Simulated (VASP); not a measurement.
Wanted: the native input for a VASP 6.6.1 run.

* Task: single point
* Functional: r2SCAN
* Potentials or basis: VASP PAW PBE potentials, release 64 (C, Si)
* Cutoff: 520 eV
* k mesh: 20 × 20 × 20
* Occupations: gaussian, width 0.05 eV
* Spin: no spin polarisation
* Dipole correction: no
* Further INCAR settings: ALGO = Normal; EDIFF = 1e-06; NBANDS = 11

SiC:

```
C Si
1.0
     0.00000    1.89921    1.89921
     1.89921    0.00000    1.89921
     1.89921    1.89921    0.00000
C Si
1 1
Direct
  0.00000 0.00000 0.00000
  0.50000 0.50000 0.50000
```

The cell was built by a generator and needn't be a form met in nature.

One way to write it, as run:

POSCAR

```
SiC
1.0
    0.0000000000      1.8992121228      1.8992121228
    1.8992121228      0.0000000000      1.8992121228
    1.8992121228      1.8992121228      0.0000000000
C Si
1 1
Direct
    0.0000000000      0.0000000000      0.0000000000
    0.5000000000      0.5000000000      0.5000000000
```

INCAR.step1

```
SYSTEM = SiC
PREC = Accurate ; ENCUT = 520
ISMEAR = 0 ; SIGMA = 0.05
LREAL = .FALSE. ; LASPH = .TRUE.
NELM = 80 ; NBANDS = 11
GGA = PE ; ALGO = Normal
EDIFF = 1E-4 ; LWAVE = .TRUE.
LCHARG = .FALSE.
```

INCAR.step2

```
SYSTEM = SiC
PREC = Accurate ; ENCUT = 520
EDIFF = 1E-6 ; ISMEAR = 0
SIGMA = 0.05 ; LREAL = .FALSE.
LASPH = .TRUE. ; NELM = 80
ALGO = Normal ; ISIF = 2
LWAVE = .FALSE. ; LCHARG = .FALSE.
METAGGA = R2SCAN ; LMIXTAU = .TRUE.
NBANDS = 11 ; ISTART = 1
```

KPOINTS

```
Automatic mesh
0
G
  20 20 20
  0 0 0
```

Potentials or basis: VASP PAW PBE potentials, release 64 (C, Si).

The run is started by

```console
$ cat potpaw_PBE.64/C/POTCAR potpaw_PBE.64/Si/POTCAR > POTCAR
$ cp INCAR.step1 INCAR
$ mpirun -np 1 vasp_std > vasp.out
$ cp INCAR.step2 INCAR
$ mpirun -np 1 vasp_std > vasp.out
```

It gave:

```
Pressure               : 69.9 GPa
Band gap on the k mesh : 0.79 eV, indirect (least direct gap 6.19 eV)
```

Caveat: the pressure on the cell as given is tens of GPa; the PAW data sets were made with another functional, which shifts forces and pressure a little.

It took 52 s on 1 thread of Intel(R) Xeon(R) 6975P-C (Granite Rapids) (shared host), peak memory 0.15 GiB.
